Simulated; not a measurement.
ZrO2 (2H monolayer), relaxed with r2SCAN: 6 runs, each a construction of maximally localised Wannier functions. In-plane lattice: a = 3.131 Å, b = 3.131 Å, γ = 120.0°; thickness between the outer nuclei 2.31 Å. Zr has 6 O at 2.15 Å; O has 3 Zr at 2.15 Å. Simulation only: non-magnetic, and no claim that this is the phase found in nature.

```yaml
crystal:
  lattice:
    - [3.13090, 0.00000, 0.00000]
    - [-1.56545, 2.71144, 0.00000]
    - [0.00000, 0.00000, 29.69126]
  atoms:
    - { symbol: Zr, position: [0.33333, 0.66667, 0.30312] }
    - { symbol: O, position: [0.66667, 0.33333, 0.34205] }
    - { symbol: O, position: [0.66667, 0.33333, 0.26419] }
```
Two periodic directions, a and b.

Windows count from the top of the filled bands; a dash means that no such window was set (without an outer window there is no disentanglement). Rows marked drawn have settings drawn at random (some not listed).

```csv
functional,SCF mesh,trial orbitals,functions,mesh,window (eV),frozen (eV),settings,Ω total (Å²),Ω invariant (Å²),largest spread (Å²),least projectability,"interpolation miss of the model's filled bands (eV, to the nearest computed level)"
PBE,9×9×1,"O s, O p",8,6×6×1,–,–,chosen,7.90,7.03,1.06,0.77,0.009
PBE,9×9×1,"O s, O p",8,12×12×1,–,–,chosen,8.14,7.27,1.09,0.77,0.000
PBE,9×9×1,O p,6,6×6×1,–,–,chosen,7.57,7.40,1.31,0.76,0.013
r2SCAN,9×9×1,"O s, O p",8,6×6×1,–,–,chosen,7.69,6.84,1.03,0.78,0.008
PBE+SOC,9×9×1,"O s, O p",16,6×6×1,–,–,chosen,15.81,14.07,1.06,0.77,–
PBE,9×9×1,Zr d,5,6×6×1,-17.5 to +12.5,–,drawn,6.53,6.39,1.33,0.78,–
```

For O s, O p with PBE the spread goes 7.90 Å² (6×6×1), 8.14 Å² (12×12×1): finite differences on a coarse mesh understate it.

Only the levels marked +SOC include spin-orbit coupling.

Timing: 6 timed runs behind this (inputs of 3 atoms) took 3.6 to 20 s of wall time each (median 6.1 s), on 4 threads of Arm Neoverse V2. Launch command: `dft run input.yaml --threads 4 --pin off --max-ram 5529MiB --backend cpu --events-out ev --progress --plain --runs-dir out`. The hosts were shared, and the program was a development build.
